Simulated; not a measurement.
# Trial structures of Al₂BiBr: starts and ends

All numbers below come from DFT PBE, scalar-relativistic, plane waves, PAW. Settings: cutoff 420 eV, Γ-centred meshes spaced at most about 0.3 Å⁻¹, and about 0.25 Å⁻¹ or finer for metals (2π included), Gaussian smearing. No spin polarisation in the final relaxations.

Each guess was relaxed in cell and atoms at zero pressure, within the symmetry of its start. All energies are static (0 K, no zero-point motion). Coordination counts Al or Bi atoms around Br (for each partner element, those within 1.25 times its shortest distance or 1.15 times the sum of covalent radii, where it is the nearest in units of that sum or under 1.3; the shortest distance is added where it exceeds 1.18 times the sum of covalent radii).

```tsv
guess	made from	start group	V start (Å³/atom)	end group	V end (Å³/atom)	coordination at the end	gap on mesh (eV)	E over the lowest end (meV/atom)
1	random cell	P6mm	27.3	P6mm	31.9	Br 1	0	0
2	random cell	P4/mmm	25.9	P4/mmm	27.4	Br 6	0	171
3	random cell	I4/mmm	27.7	?	?	?	?	?
4	PrYMg2 type	P4/mmm	32.0	P4/mmm	25.4	Br 8 from 3.2 Å	0	33
5	Mg2SeS type	P-4m2	27.5	P-4m2	36.3	Br 4 from 2.9 Å	0	73
```

Guess 3 as it starts:

```
CELL_PARAMETERS angstrom
-2.84886 2.84886 3.41224
2.84886 -2.84886 3.41224
2.84886 2.84886 -3.41224
ATOMIC_POSITIONS crystal
Al 0.74624 0.74624 0.00000
Al 0.25376 0.25376 0.00000
Bi 0.50000 0.50000 0.00000
Br 0.00000 0.00000 0.00000
```

Q: Predict the end of this guess and its energy over the lowest end.

A: It ends in space group I4/mmm (No. 139), with a = 4.212 Å, c = 12.764 Å, 28.3 Å³/atom and no gap. It lies 185 meV/atom over the lowest end, above guess 2 and so the highest of the set. Counting Al or Bi atoms around Br, this end has Br 4 and the lowest (guess 1) has Br 1.

Space group I4/mmm (No. 139). a = 4.212 Å, b = 4.212 Å, c = 12.764 Å, α = 90.00°, β = 90.00°, γ = 90.00°
| atom | site | symmetry | x | y | z |
| --- | --- | --- | --- | --- | --- |
| Al | 4e | 4mm | 0.5000 | 0.5000 | 0.2340 |
| Bi | 2b | 4/mmm | 0.5000 | 0.5000 | 0.0000 |
| Br | 2a | 4/mmm | 0.0000 | 0.0000 | 0.0000 |

Energies over the elements count from the elements' standard structures at the same level, with no fitted energy shifts. The references include crystalline Br.

Q: Is the lowest end bound against the elements?

A: No: its formation energy is +0.14 eV/atom. The separate elements lie lower, so it is unstable against them.

The k mesh leaves some 4 meV/atom of noise in the energy of each metallic cell. No dispersion correction is applied, so the spacing and binding between layers, chains or molecules are poorly described (P6mm), and this can change margins and order among such cells. Spin–orbit coupling, which can matter for Bi, is left out. The reference form of Br is held partly by dispersion forces, which this level lacks. Cells relaxed within their symmetry can be saddle points. A lower structure may well exist outside this small set. Some structure types and database cells were kept out of the candidates from the start, so a known form may be missing.

Cost: 5 of the runs behind this (PBE cell relaxation; inputs of 4 atoms) took 39 s to 1.7 min of wall time each (median 69 s), on one thread of Intel Xeon 6975P-C (Granite Rapids). Launch command: `dft run input.yaml --threads 1 --pin off --max-ram 2560MiB --backend cpu --events-out ev --progress --plain --runs-dir out`. The hosts were shared, so the times are rough. The program was a development build.
